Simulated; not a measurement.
AlCl:

```xyz
2
Lattice="0.0000 2.8486 2.8486 2.8486 0.0000 2.8486 2.8486 2.8486 0.0000" Properties=species:S:1:pos:R:3 pbc="T T T"
Al    2.8486    2.8486    2.8486
Cl    0.0000    0.0000    0.0000
```

The cell was built by a generator and needn't be a form met in nature.

| Item | Value |
| --- | --- |
| Program | unnamed code |
| Task | relaxation of cell and atoms |
| Functional | r2SCAN |
| Potentials or basis | built-in PAW |
| Cutoff | 500 eV (not typed: the program's choice for these potentials) |
| k mesh | 8 × 8 × 8 |
| Occupations | fermi-dirac, width 0.05 eV |
| Spin | no spin polarisation |

At the start: volume 23.12 Å³/atom.

Where does the relaxation end?

It ends after 5 steps and the volume is 28.30 Å³/atom (+22.4 %); space group Fm-3m (No. 225, to 0.05 Å).

The path:
```csv
step,energy change (eV),largest force (eV/Å),volume (Å³)
1,0.0000,0.0000,46.23
2,-0.1499,0.0000,53.33
3,-0.1633,0.0000,56.05
4,-0.1637,0.0000,56.60
5,-0.1641,0.0000,56.60
```

Final structure:
```yaml
crystal:
  lattice:
    - [0.00000, 3.04743, 3.04743]
    - [3.04743, 0.00000, 3.04743]
    - [3.04743, 3.04743, 0.00000]
  atoms:
    - { symbol: Al, position: [0.50000, 0.50000, 0.50000] }
    - { symbol: Cl, position: [0.00000, 0.00000, 0.00000] }
```

Caveat: the volume moved by over 15 %; the plane-wave basis is chosen anew once the cell has moved, so the energies of steps on either side of that aren't comparable; the PAW data sets come from PBE, with cores solved anew for the run's functional, which leaves a small shift of forces and pressure.

Timing: the r2SCAN cell relaxation behind this (2 atoms in its input) took 8.3 s of wall time on 2 threads of Arm Neoverse V1, with a peak memory of 0.44 GiB. Launch command: `dft run input.yaml --threads 2 --pin off --max-ram 5632MiB --backend cpu --events-out ev --progress --plain --runs-dir out`. The host was shared with other jobs. The program was a development build.
